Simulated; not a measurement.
Method: DFT PBE, scalar-relativistic, plane waves, PAW. Settings: cutoff 420 eV, Γ-centred meshes spaced at most about 0.3 Å⁻¹ (2π included), Gaussian smearing. No spin polarisation.

These are static total energies at zero pressure.

Question: Order these relaxed structures of ScAl₂N₃ by energy, lowest first, with the energy over the lowest of them.
A.

```
Sc Al N
1.0
     3.15348    0.00000    0.00000
    -1.57674    2.73099    0.00000
     0.00000    0.00000    8.00092
Sc Al N
1 2 3
Direct
  0.00000 0.00000 0.22422
  0.66667 0.33333 0.56937
  0.00000 0.00000 0.88597
  0.66667 0.33333 0.33718
  0.00000 0.00000 0.65085
  0.33333 0.66667 0.98241
```

B.

```
Sc Al N
1.0
     5.67724    0.00000    0.00000
    -2.83862    4.91663    0.00000
     0.00000    0.00000    5.09737
Sc Al N
2 4 6
Direct
  0.66667 0.33333 0.98655
  0.33333 0.66667 0.98655
  0.00000 0.32605 0.50025
  0.67395 0.67395 0.50025
  0.32605 0.00000 0.50025
  0.00000 0.00000 0.99757
  0.00000 0.30912 0.87166
  0.69088 0.69088 0.87166
  0.30912 0.00000 0.87166
  0.66667 0.33333 0.40918
  0.33333 0.66667 0.40918
  0.00000 0.00000 0.37525
```

C.

```
Sc Al N
1.0
     4.93806   -2.83976    0.00000
     4.93806    2.83976    0.00000
     0.00000    0.00000    5.02297
Sc Al N
2 4 6
Direct
  0.67771 0.32229 0.02138
  0.32229 0.67771 0.52138
  0.00670 0.33572 0.50509
  0.99330 0.66428 0.00509
  0.66428 0.99330 0.50509
  0.33572 0.00670 0.00509
  0.02938 0.33250 0.12664
  0.97062 0.66750 0.62664
  0.69093 0.30907 0.59016
  0.30907 0.69093 0.09016
  0.66750 0.97062 0.12664
  0.33250 0.02938 0.62664
```

D.

```
Sc Al N
1.0
     2.99656    0.00000    0.00000
    -1.49828    2.59510    0.00000
     0.00000    0.00000    7.30744
Sc Al N
1 2 3
Cartesian
  0.0000 0.0000 0.0000
  1.4983 0.8650 4.8264
  0.0000 1.7301 2.4811
  0.0000 1.7301 5.9631
  1.4983 0.8650 1.3444
  0.0000 0.0000 3.6537
```

Answer: C (0 meV/atom), B (42 meV/atom), D (88 meV/atom), A (122 meV/atom). Forms: C Cmc2_1; B P31m; D P-3m1; A P3m1. Counting N atoms around Al and Sc (those within 1.25 times the shortest such distance or 1.15 times the sum of covalent radii, 1.27 where that leaves under three; a plus sign parts nearer from farther groups): C has Sc 4, Al 4; B has Sc 4, Al 4; D has Sc 6, Al 6; A has Sc 3+3, Al 4. All come from invented guesses. Shaken at random and relaxed again, D came back.

Cells without such a test can be saddle points. Some candidate types were left out of the draw beforehand, so a known form may be missing.
